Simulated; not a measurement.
# Dielectric response of Ga2O3 (0001) films, part 2 of 7

Wanted: ε of corundum Ga2O3 (0001) by finite fields on slabs, and the band edges against the vacuum where run.

Plane-wave DFT, PBEsol, built-in PAW (the session's first sound run).

So far, gap on the k-mesh (eV): step 2 (relaxation, 15 atoms, units 3) 3.17.

### Step 3. The relaxed film, single point, 15 atoms, units 3

The film was relaxed beforehand; a single point on the relaxed positions gives its levels and potential.

input.yaml

```yaml
crystal:
  lattice:
    - [4.9799999995, 0.0, 0.0]
    - [-2.4899999998, 4.3128065104, 0.0]
    - [0.0, 0.0, 24.1330333333]
  atoms:
    - { symbol: Ga, position: [0.6666666667, 0.3333333333, 0.4076738341] }
    - { symbol: O, position: [0.3035440381, -0.0170140615, 0.4063320739] }
    - { symbol: O, position: [0.0170140615, 0.3205580996, 0.4063320739] }
    - { symbol: O, position: [0.6794419004, 0.6964559619, 0.4063320739] }
    - { symbol: Ga, position: [0.3333333333, 0.6666666667, 0.443758291] }
    - { symbol: Ga, position: [0.0, 0.0, 0.4561939556] }
    - { symbol: O, position: [0.0159126948, 0.6666666431, 0.4999999928] }
    - { symbol: O, position: [0.3333333569, 0.3492460517, 0.4999999928] }
    - { symbol: O, position: [0.6507539483, 0.9840873052, 0.4999999928] }
    - { symbol: Ga, position: [0.6666666667, 0.3333333333, 0.5438060467] }
    - { symbol: Ga, position: [0.3333333333, 0.6666666667, 0.5562417154] }
    - { symbol: O, position: [0.9872247623, 0.3503473856, 0.5936679211] }
    - { symbol: O, position: [0.6496526144, 0.6368773767, 0.5936679211] }
    - { symbol: O, position: [0.3631226233, 0.0127752377, 0.5936679211] }
    - { symbol: Ga, position: [0.0, 0.0, 0.5923261941] }
kpoints:
  mp_grid: { grid: [6, 6, 1] }
hamiltonian:
  xc: pbesol
scf:
  occupations: { method: fixed }
  convergence: { dr2_threshold: 1.0e-09 }
efield:
  axis: 3
  dipole_correction: true
  ramp_position: 0.97
  ramp_width: 0.06
output:
  eigenvalues: true
  write_potential: true
  write_density: true
  volumetric_format: npy
```

Started as:

```bash
$ dft run input.yaml --threads 16 --pin off --max-ram 32768MiB --backend cpu --events-out ev --progress --plain --runs-dir out
```

Numbers of over 12 decimals in the logs are rounded to 6 here.

The log of the run:

```text
[...]
Crystal: 15 atoms, lattice volume = 518.324 Å³
Basis set: ecut = 420 eV, 10131 PW (Γ)
Bands: 81, of which v1, the nominal top of the filled ones, is band 66 counted from 1 (65 counted from 0)
Symmetry: 3 space group operations
k-points: 8 of 36 (time reversal used)
[...]
SCF iter   1: F=—  HF=-27509.882981 eV  |F-HF|=—  |Δ(HF+E_count)|=         —  Δρ=9.11e-3  dr2=3.34e-1  ethr=1.77e-3  p=0.000 e·Å  D=2.50e-7 V/Å  ΔV_dip=-0.00 eV  dr2_dipole=3.35e-9  V_vac-E_F(+/−)=6.77/6.77 eV  ⟨swp⟩=5.1  Hψ=2534  notcnv=0  defer=103
[...]
SCF iter   2: F=—  HF=-27509.798227 eV  |F-HF|=—  |Δ(HF+E_count)|=   8.48e-2  Δρ=2.52e-3  dr2=1.78e-2  ethr=2.53e-4  p=0.000 e·Å  D=1.11e-5 V/Å  ΔV_dip=-0.00 eV  dr2_dipole=5.46e-9  V_vac-E_F(+/−)=7.15/7.15 eV  ⟨swp⟩=3.0  Hψ=1296  notcnv=0  defer=104
density mixer auto → msr1: gapped (density of states about μ 0.01 of a free-electron gas's, 94 screened modes)
SCF iter   3: F=—  HF=-27509.794573 eV  |F-HF|=—  |Δ(HF+E_count)|=   3.65e-3  Δρ=6.49e-4  dr2=1.44e-3  ethr=1.35e-5  p=0.000 e·Å  D=1.66e-7 V/Å  ΔV_dip=-0.00 eV  dr2_dipole=7.73e-12  V_vac-E_F(+/−)=7.12/7.12 eV  ⟨swp⟩=3.0  Hψ=1348  notcnv=0  defer=104
[...]
SCF iter  10: F=-27509.796445 eV  HF=-27509.796445 eV  |F-HF|=4.37e-11  |Δ(HF+E_count)|=  6.58e-10  Δρ=2.23e-7  dr2=1.73e-10  ethr=1.00e-12  p=0.000 e·Å  D=3.02e-7 V/Å  ΔV_dip=-0.00 eV  dr2_dipole=7.65e-15  V_vac-E_F(+/−)=7.17/7.17 eV  ⟨swp⟩=4.0  Hψ=1599  notcnv=0
SCF 1 converged in 10 iterations: F = -27509.796445 eV  dr2 = 1.73e-10
[...]
SCF converged after 10 iterations
Free energy (F): -27509.796445 eV
[...]
Internal energy: -27509.796445 eV  (E = F + TS)
E sigma→0 (E₀):  -27509.796445 eV
Fermi energy:    -2.682546 eV
Dipole field:    D = 0.000000 V/Å  (p = 0.000001 e·Å, saw-weighted, corrected)
Work function:   Φ+ = 7.1707 eV   Φ− = 7.1707 eV
[...]
--- Band table (eV; the first three rows and the last of 8) ---
  k-point 0: bands = [... 62 lower, -2.7988, -2.7988, -2.7223, -2.7223, 0.4859, 1.8966, 3.4441, 3.9536, ... 11 higher]
  k-point 1: bands = [... 62 lower, -2.9299, -2.8707, -2.7924, -2.7583, 1.1019, 2.2299, 3.6212, 4.0200, ... 11 higher]
  k-point 2: bands = [... 62 lower, -3.0975, -2.9702, -2.8888, -2.8523, 2.2501, 2.7910, 3.8090, 3.8943, ... 11 higher]
  k-point 7: bands = [... 62 lower, -3.1022, -2.8546, -2.8414, -2.8414, 3.0244, 3.0244, 3.8060, 3.8060, ... 11 higher]
```

The job ended after 4.6 s (16 threads of Arm Neoverse V1, shared host; peak memory 1.7 GiB).

Numbers from this step:

```
dipole along the normal : 1.08e-6 e·Å
```

Running mean over 2.238 Å of the planar mean; the ramp of the sawtooth is left out. The electron's electrostatic potential energy less the highest filled level by z:

```
z (Å)  electron's electrostatic potential energy less the highest filled level (eV)
  3.0                                                                          7.17
  3.5                                                                          7.17
  4.0                                                                          7.17
  4.5                                                                          7.17
  5.0                                                                          7.17
  5.5                                                                          7.17
  6.0                                                                          7.17
  6.5                                                                          7.17
  7.0                                                                          7.16
  7.5                                                                          7.09
  8.0                                                                          6.70
  8.5                                                                          4.75
  9.0                                                                          1.25
  9.5                                                                         -1.77
 10.0                                                                         -4.03
 10.5                                                                         -5.09
 11.0                                                                         -4.65
 11.5                                                                         -3.63
 12.0                                                                         -3.09
 12.5                                                                         -3.40
 13.0                                                                         -4.38
 13.5                                                                         -5.09
 14.0                                                                         -4.48
 14.5                                                                         -2.43
 15.0                                                                         0.343
 15.5                                                                          3.88
 16.0                                                                          6.40
 16.5                                                                          7.04
 17.0                                                                          7.15
 17.5                                                                          7.17
 18.0                                                                          7.17
 18.5                                                                          7.17
 19.0                                                                          7.17
 19.5                                                                          7.17
 20.0                                                                          7.17
 20.5                                                                          7.17
 21.0                                                                          7.17
```

The gap is 3.17 eV, with the valence edge 7.17 eV and the conduction edge 4.00 eV under the upper vacuum level.

### Step 4. Atoms held, 15 atoms, units 3, field 0.05 V/Å

A sawtooth potential applies the field, turning back in the middle of the vacuum. With the dipole correction the typed value is the field outside the slab. The induced dipole is small, so the SCF threshold is tight.

Changes to input.yaml since step 3:

```diff
@@ -27,3 +27,3 @@
   occupations: { method: fixed }
-  convergence: { dr2_threshold: 1.0e-09 }
+  convergence: { dr2_threshold: 1.0e-10 }
 efield:
@@ -33,4 +33,4 @@
   ramp_width: 0.06
+  amplitude: 0.05
 output:
-  eigenvalues: true
   write_potential: true
```

The log of the run:

```text
[...]
Crystal: 15 atoms, lattice volume = 518.324 Å³
Basis set: ecut = 420 eV, 10131 PW (Γ)
Bands: 81, of which v1, the nominal top of the filled ones, is band 66 counted from 1 (65 counted from 0)
Symmetry: 3 space group operations
k-points: 8 of 36 (time reversal used)
[...]
SCF iter   1: F=—  HF=-27521.994335 eV  |F-HF|=—  |Δ(HF+E_count)|=         —  Δρ=9.01e-2  dr2=4.11e1  ethr=3.10e-3  p=0.042 e·Å  D=1.45e-2 V/Å  ΔV_dip=-0.35 eV  dr2_dipole=2.34e-4  V_vac-E_F(+/−)=12.09/11.34 eV  ⟨swp⟩=5.0  Hψ=2501  notcnv=0  defer=93
[...]
SCF iter  14: F=-27509.797234 eV  HF=-27509.797234 eV  |F-HF|=1.56e-10  |Δ(HF+E_count)|=  2.15e-10  Δρ=1.39e-7  dr2=4.20e-11  ethr=1.00e-12  p=0.032 e·Å  D=1.10e-2 V/Å  ΔV_dip=-0.27 eV  dr2_dipole=4.06e-15  V_vac-E_F(+/−)=7.57/6.74 eV  ⟨swp⟩=18.2  Hψ=3141  notcnv=0
SCF 1 converged in 14 iterations: F = -27509.797234 eV  dr2 = 4.20e-11
[...]
SCF converged after 14 iterations
[...]
Free energy (F): -27509.797234 eV
[...]
Internal energy: -27509.797234 eV  (E = F + TS)
E sigma→0 (E₀):  -27509.797234 eV
Fermi energy:    -2.682019 eV
Dipole field:    D = 0.011017 V/Å  (p = 0.031558 e·Å, saw-weighted, corrected)
Work function:   not extracted (applied field tilts the vacuum); planar V_es + V_field profile in the machine report
[...]
--- Band table (eV; the first three rows and the last of 8) ---
  k-point 0: bands = [... 62 lower, -2.8000, -2.8000, -2.7190, -2.7190, 0.4852, 1.8963, 3.4408, 3.9310, ... 11 higher]
  k-point 1: bands = [... 62 lower, -2.9299, -2.8720, -2.7930, -2.7556, 1.1010, 2.2296, 3.6177, 4.0177, ... 11 higher]
  k-point 2: bands = [... 62 lower, -3.0973, -2.9701, -2.8891, -2.8513, 2.2482, 2.7917, 3.8063, 3.8962, ... 11 higher]
  k-point 7: bands = [... 62 lower, -3.0977, -2.8544, -2.8480, -2.8347, 2.9888, 3.0595, 3.7944, 3.8171, ... 11 higher]
```

The job ended after 5.4 s (16 threads; peak memory 1.7 GiB; 79 s of CPU time).

Numbers from this step:

- gap on the k-mesh: 3.167 eV
- dipole along the normal: 0.03156 e·Å

The dipole is 0.0316 e·Å, and the gap on the mesh 3.167 eV.

### Step 5. Single point, 15 atoms, units 3, field -0.05 V/Å

Changes to input.yaml since step 4:

```diff
@@ -33,3 +33,3 @@
   ramp_width: 0.06
-  amplitude: 0.05
+  amplitude: -0.05
 output:
```

The log of the run:

```text
[...]
Crystal: 15 atoms, lattice volume = 518.324 Å³
Basis set: ecut = 420 eV, 10131 PW (Γ)
Bands: 81, of which v1, the nominal top of the filled ones, is band 66 counted from 1 (65 counted from 0)
Symmetry: 3 space group operations
k-points: 8 of 36 (time reversal used)
[...]
k-point 0: bands = [... 62 lower, -2.8000, -2.8000, -2.7190, -2.7190, 0.4852, 1.8963, 3.4408, 3.9310, ... 11 higher]
  k-point 1: bands = [... 62 lower, -2.9299, -2.8720, -2.7930, -2.7556, 1.1010, 2.2296, 3.6177, 4.0177, ... 11 higher]
  k-point 2: bands = [... 62 lower, -3.0973, -2.9701, -2.8891, -2.8513, 2.2482, 2.7917, 3.8063, 3.8962, ... 11 higher]
  k-point 7: bands = [... 62 lower, -3.0977, -2.8544, -2.8480, -2.8347, 2.9888, 3.0595, 3.7944, 3.8171, ... 11 higher]
[key lines of the parts left out:]
SCF converged after 14 iterations
Free energy (F): -27509.797234 eV
Fermi energy:    -2.682019 eV
Dipole field:    D = -0.011016 V/Å  (p = -0.031556 e·Å, saw-weighted, corrected)
```

The job ended after 5.4 s (16 threads; peak memory 1.7 GiB; 79 s of CPU time).

The dipole is -0.0316 e·Å, and the gap on the mesh 3.167 eV.

### Step 6. Response with the atoms held, 15 atoms, units 3

This step: plane-wave DFT, PBEsol, built-in PAW; response to a field along the normal, atoms held.

The two fields give this film's response with the atoms held: the electronic part.

Numbers from this step:

```yaml
equivalent_conductor_thickness_p_eps_0ae: 5.317 Å
distance_between_the_outer_atoms: 4.521 Å
thickness: 6.715 Å
```

Local field over the applied field, running mean. From the potentials at -0.05 and 0.05 V/Å; running mean over 2.238 Å, taken twice. The local field over applied field by z:

```
z (Å)  local field over applied field
  5.0                           1.000
  5.5                           0.999
  6.0                           0.996
  6.5                           0.986
  7.0                           0.959
  7.5                           0.901
  8.0                           0.804
  8.5                           0.674
  9.0                           0.529
  9.5                           0.396
 10.0                           0.296
 10.5                           0.236
 11.0                           0.210
 11.5                           0.203
 12.0                           0.201
 12.5                           0.202
 13.0                           0.207
 13.5                           0.226
 14.0                           0.276
 14.5                           0.366
 15.0                           0.491
 15.5                           0.636
 16.0                           0.773
 16.5                           0.879
 17.0                           0.947
 17.5                           0.981
 18.0                           0.994
 18.5                           0.998
 19.0                           0.999
```

The induced electron density oscillates, so the rows of the table below give means over windows of 0.5 Å about each position, cut where the curve ends. Its maxima inside the range that stand out by 2 % of the span (Å: e/Å³ per V/Å): 9.09: 0.00400, 9.98: 0.00131, 11.47: 0.00158, 12.22: 5.3e-4, 13.56: 0.00164, 14.45: -2.2e-4. Its minima: 9.68: 2.1e-4, 10.58: -0.00164, 11.92: -5.3e-4, 12.66: -0.00158, 14.15: -0.00131, 15.05: -0.00400.

Electrons, planar mean, per unit field. The induced electron density by z; means over each step:

z (Å), induced electron density (e/Å³ per V/Å) and a bar from the least value:
```
      5.0    0.00000 ###############
      5.5    0.00000 ###############
      6.0    0.00001 ###############
      6.5    0.00003 ###############
      7.0    0.00009 ###############
      7.5    0.00031 ################
      8.0    0.00095 ###################
      8.5    0.00238 ########################
      9.0    0.00373 ##############################
      9.5    0.00142 ####################
     10.0    0.00062 #################
     10.5   -0.00134 #########
     11.0    0.00005 ###############
     11.5    0.00113 ###################
     12.0   -0.00005 ##############
     12.5   -0.00073 ############
     13.0   -0.00063 ############
     13.5    0.00129 ####################
     14.0   -0.00015 ##############
     14.5   -0.00088 ###########
     15.0   -0.00354 
     15.5   -0.00288 ###
     16.0   -0.00124 #########
     16.5   -0.00042 #############
     17.0   -0.00013 ##############
     17.5   -0.00004 ##############
     18.0   -0.00001 ###############
     18.5    0.00000 ###############
     19.0    0.00000 ###############
```

By hand: between -0.05 and 0.05 V/Å the dipole changes by 0.06311 e·Å, a slope of 0.6311 e·Å²/V. A perfect conductor of thickness t has p = ε₀AEt, so t = 180.95 × 0.6311 / 21.478 = 5.32 Å (e/ε₀ = 180.95 V·Å, A in Å²).

The induced dipole is that of a conductor 5.32 Å thick.

(Continued in part 3 of 7.)

[Logs are printed without paths, hosts, clocks, repeated set-up lines and the standing remarks that a program may print on its own settings, such as how far it seeks lower states.]

[Hosts, paths, dates, database ids (printed as entryN), source tags and the programs' standing remarks are cut or masked in the printed files.]

[Maps of the electrostatic potential energy from the program leave out the sawtooth potential of an applied field or a dipole correction, so their vacuum need not be flat; planar profiles and work functions include it.]
